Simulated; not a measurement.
Level of theory: DFT PBE, scalar-relativistic, plane waves, PAW. All cells share a 420 eV cutoff and Γ-centred k meshes spaced at most about 0.3 Å⁻¹ (about 0.25 or finer for metals, 2π included). Collinear spin in cells that started with moments and kept them past the coarse steps, no spin elsewhere.

Temperature and zero-point effects are left out.

Two relaxed structures of Zr2Si:

A. (no spin)

```cif
data_structure
_symmetry_space_group_name_H-M 'Fm-3m'
_symmetry_Int_Tables_number 225
_cell_length_a 6.3772
_cell_length_b 6.3772
_cell_length_c 6.3772
_cell_angle_alpha 90.000
_cell_angle_beta 90.000
_cell_angle_gamma 90.000
_cell_volume 259.35
loop_
_atom_site_label
_atom_site_type_symbol
_atom_site_symmetry_multiplicity
_atom_site_Wyckoff_symbol
_atom_site_fract_x
_atom_site_fract_y
_atom_site_fract_z
_atom_site_occupancy
Zr1 Zr 8 c 0.25000 0.25000 0.75000 1
Si1 Si 4 a 0.00000 0.00000 0.00000 1
```

B. (site moments Zr 0.9, 1.2 μB)

```cif
data_structure
_symmetry_space_group_name_H-M 'F-43m'
_symmetry_Int_Tables_number 216
_cell_length_a 6.6241
_cell_length_b 6.6241
_cell_length_c 6.6241
_cell_angle_alpha 90.000
_cell_angle_beta 90.000
_cell_angle_gamma 90.000
_cell_volume 290.66
loop_
_atom_site_label
_atom_site_type_symbol
_atom_site_symmetry_multiplicity
_atom_site_Wyckoff_symbol
_atom_site_fract_x
_atom_site_fract_y
_atom_site_fract_z
_atom_site_occupancy
Zr1 Zr 4 a 0.00000 0.00000 0.00000 1
Zr2 Zr 4 c 0.25000 0.25000 0.25000 1
Si1 Si 4 d 0.25000 0.25000 0.75000 1
```

Question: Which arrangement of the elements on these sites is preferred, and by what margin?

Answer: A is lower, by 1.02 eV/atom. The two share one framework of sites and differ in which element sits where. A has the anti-fluorite type, space group Fm-3m (No. 225), 21.6 Å³/atom and no gap on its mesh; B has space group F-43m (No. 216), 24.2 Å³/atom and no gap. Counting Si atoms around Zr (those within 1.25 times the shortest such distance or 1.15 times the sum of covalent radii; a slash parts the counts of unlike sites), A has Zr 4 and B has Zr 4/6. Their magnetic states differ too. The denser one is the lower, and pressure would at first widen the difference. Both come from invented guesses. The part of the Crystallography Open Database at hand lists Zr2Si in space group No. 140, which no cell shown has.

Another magnetic order may lie lower. Cells relaxed within their symmetry can be saddle points.

Of two of the runs behind this (PBE cell relaxation; inputs of 3 atoms), the shorter took 6.6 s of wall time and the longer 2.4 min, on one thread of Intel Xeon Platinum 8488C (Sapphire Rapids). Launch command: `dft run input.yaml --threads 1 --pin off --max-ram 2560MiB --backend cpu --events-out ev --progress --plain --runs-dir out`. The hosts were shared, so the times are rough. The program was a development build.
